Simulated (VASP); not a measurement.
**A VASP 6.6.1 relaxation on BeSe**

INCAR

```
NELM = 91
ENCUT = 600
SIGMA = 0.02
LREAL = .FALSE.
LASPH = .TRUE.
IBRION = 2
ISMEAR = -1
ISYM = 1
ISIF = 3
LCHARG = .FALSE.
NSW = 40
NBANDS = 11
EDIFFG = -5E-3
PREC = Accurate
LWAVE = .FALSE.
EDIFF = 1E-7
GGA = PS
```

KPOINTS

```
KPOINTS created by Atomic Simulation Environment
0
Gamma
8 8 8
0 0 0
```

POSCAR

```
Be Se
 1.0000000000000000
     0.0000000000000000    2.4598181669865045    2.4598181669865045
     2.4598181669865045   -0.0000000000000000    2.4598181669865045
     2.4598181669865045    2.4598181669865045    0.0000000000000000
 Be  Se
   1   1
Cartesian
  0.0000000000000000  0.0000000000000000  0.0000000000000000
  2.4598181669865045  2.4598181669865045  2.4598181669865045
```

The recommended PBE PAW datasets give the neutral cell 8 valence electrons.

Command

```
mpirun -np 1 vasp_std
```

**Question.** How does this run end, and what does it give?

**Answer.** It converged. Results: relaxed cell vector lengths 3.448, 3.448, 3.448 Å; relaxed cell volume 28.98 Å³.

OSZICAR

```
N       E                     dE             d eps       ncg     rms          rms(c)
DAV:   1     0.222726846548E+02    0.22273E+02   -0.40265E+03   638   0.700E+02
DAV:   2    -0.721056030645E+01   -0.29483E+02   -0.28561E+02   850   0.110E+02
DAV:   3    -0.853019520452E+01   -0.13196E+01   -0.13134E+01   793   0.241E+01
DAV:   4    -0.853604576817E+01   -0.58506E-02   -0.58486E-02   775   0.179E+00
DAV:   5    -0.853606124085E+01   -0.15473E-04   -0.15472E-04   759   0.101E-01    0.327E+00
DAV:   6    -0.848988193396E+01    0.46179E-01   -0.88995E-02   758   0.116E+00    0.204E+00
DAV:   7    -0.848493958381E+01    0.49424E-02   -0.36168E-02   811   0.843E-01    0.668E-01
DAV:   8    -0.848482114861E+01    0.11844E-03   -0.48001E-03   707   0.293E-01    0.855E-02
DAV:   9    -0.848471627612E+01    0.10487E-03   -0.88398E-04   716   0.123E-01    0.239E-02
DAV:  10    -0.848470581062E+01    0.10466E-04   -0.48398E-05   728   0.351E-02    0.659E-03
...
DAV:   8    -0.849044668224E+01   -0.16393E-07   -0.97329E-09   391   0.674E-04
   2 F= -.84904467E+01 E0= -.84902233E+01  d E =-.574088E-02
       N       E                     dE             d eps       ncg     rms          rms(c)
DAV:   1    -0.849139878034E+01   -0.95211E-03   -0.13565E-02   650   0.554E-01    0.146E-01
DAV:   2    -0.849077668430E+01    0.62210E-03   -0.13484E-03   650   0.162E-01    0.506E-02
DAV:   3    -0.849070074401E+01    0.75940E-04   -0.34989E-04   691   0.844E-02    0.211E-02
DAV:   4    -0.849069548072E+01    0.52633E-05   -0.94314E-06   682   0.182E-02    0.106E-02
DAV:   5    -0.849069436468E+01    0.11160E-05   -0.30229E-06   710   0.856E-03    0.511E-03
DAV:   6    -0.849069442102E+01   -0.56338E-07   -0.29953E-07   660   0.266E-03
   3 F= -.84906944E+01 E0= -.84904683E+01  d E =-.598862E-02
```

| ionic step | ΔE (meV/atom) | volume (Å³) | largest force (eV/Å) | pressure (GPa) | electronic steps |
| --- | --- | --- | --- | --- | --- |
| 1 | 0.0 | 29.77 | 0.000 | -2.38 | 12 |
| 2 | -2.9 | 28.83 | 0.000 | 0.51 | 8 |
| 3 | -3.0 | 28.98 | 0.000 | 0.01 | 6 |

On sound settings the PBEsol relaxation ends at 28.98 Å³.

The VASP run behind this (2 atoms in its input) took 30 s on one MPI rank of Intel Xeon Platinum 8488C. The host was shared with other jobs.
